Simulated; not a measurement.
**Bi2SO2: the band gap up the ladder of functionals**

One table from this session's results is given with a row withheld; the runs are named, their logs left out.

Program: an electronic-structure code. PAW datasets, plane waves. (Calculated; spin-unpolarised; the phase may be known or hypothetical.)

## The structure to begin with

The cell was relaxed beforehand with r2SCAN+rVV10.

The symmetry is I4/mmm (No. 139, tetragonal); conventional cell a = 3.825 Å, c = 11.947 Å, 17.48 Å³ an atom. Near Bi stand 4 O at 2.30 Å and 4 S at 3.20 Å; near S stand 8 Bi at 3.20 Å and 8 O at 3.55 Å; near O stand 4 Bi at 2.30 Å.

As a file:

```cif
data_structure
_symmetry_space_group_name_H-M 'I4/mmm'
_symmetry_Int_Tables_number 139
_cell_length_a 3.8246
_cell_length_b 3.8246
_cell_length_c 11.9474
_cell_angle_alpha 90.000
_cell_angle_beta 90.000
_cell_angle_gamma 90.000
_cell_volume 174.76
loop_
_atom_site_label
_atom_site_type_symbol
_atom_site_symmetry_multiplicity
_atom_site_Wyckoff_symbol
_atom_site_fract_x
_atom_site_fract_y
_atom_site_fract_z
_atom_site_occupancy
Bi1 Bi 4 e 0.00000 0.00000 0.35667 1
S1 S 2 a 0.00000 0.00000 0.00000 1
O1 O 4 d 0.50000 0.00000 0.25000 1
```

The first run:

Input file input.yaml:

```yaml
crystal:
  lattice:
    - [-1.9122886325, 1.9122886325, 5.9737072016]
    - [1.9122886325, -1.9122886325, 5.9737072016]
    - [1.9122886325, 1.9122886325, -5.9737072016]
  atoms:
    - { symbol: Bi, position: [0.3566679845, 0.3566679845, 0.0] }
    - { symbol: Bi, position: [0.6433320155, 0.6433320155, 0.0] }
    - { symbol: S, position: [0.0, 0.0, 0.0] }
    - { symbol: O, position: [0.25, 0.75, 0.5] }
    - { symbol: O, position: [0.75, 0.25, 0.5] }
kpoints:
  mp_grid: { grid: [10, 10, 10] }
  band_path:
    path:
      - [[0.0, 0.0, 0.0], [8.012785836001e-18, -8.012785836001e-18, 0.5], [0.25, 0.25, 0.25], [-2.480049992123e-17, 0.5, 2.480049992123e-17], [0.0, 0.0, 0.0], [0.5, 0.5, -0.5], [0.2756188146351, 0.7243811853649, -0.2756188146351]]
      - [[-0.2756188146351, 0.2756188146351, 0.2756188146351], [0.0, 0.0, 0.0]]
      - [[8.012785836001e-18, -8.012785836001e-18, 0.5], [-0.05123762927023, 0.05123762927023, 0.5]]
      - [[0.5, 0.5, -0.05123762927023], [0.5, 0.5, -0.5]]
    npoints: 10
hamiltonian:
  xc: pbe
scf:
  occupations: { method: fermi_dirac, width: 0.02 }
  n_extra_bands: 5
output:
  forces: true
  stress: true
  eigenvalues: true
```

Started as:

```console
$ dft run input.yaml --threads 2 --pin off --max-ram 29491MiB --backend cpu --events-out ev --progress --plain --runs-dir out
```

Among the steps run: PBE band path; Single point with r2SCAN; HSE06; PBE+SOC at the same geometry; Single point with PBE0.

One of the session's tables, all rows but one given; the rest of the session is left out.

```
  level  gap (eV)
    PBE      0.86
 r2SCAN      1.20
  HSE06      1.54
PBE+SOC      0.63
   PBE0         ?
```

**Question.** Estimate the row for PBE0.

**Answer.** gap (eV): 2.17. In the column «gap (eV)» it is the highest.

Meshes: PBE 10×10×10, r2SCAN 10×10×10, HSE06 6×6×6, PBE+SOC 10×10×10, PBE0 6×6×6

PBE+SOC gives the least gap, 0.63 eV, and PBE0 the largest, 2.17 eV. Against HSE06, PBE is short by 0.68 eV, at 56 % of it, and r2SCAN 78 %. PBE0 lies 0.63 eV above HSE06, which differs from it by screening the long-range exchange.

Caveats from the session: Warnings in the runs' records: stress exchange threshold loose, stress scf threshold loose.

Cost: 5 timed runs behind this (inputs of 5 atoms) needed 6.7 to 80 s of wall time each (median 15 s), on 2 threads of AMD EPYC 7R13 (Zen 3), plus one NVIDIA H100 GPU for 3 of the runs. Among them: PBE band structure, 6.7 s on 2 threads; r2SCAN single point, 14 s on 2 threads; PBE0 single point, 77 s on one NVIDIA H100 GPU, with 2 threads; HSE06 single point, 80 s on one NVIDIA H100 GPU, with 2 threads. This isn't a like-for-like benchmark. The hosts were shared with other jobs. The program was a development build.
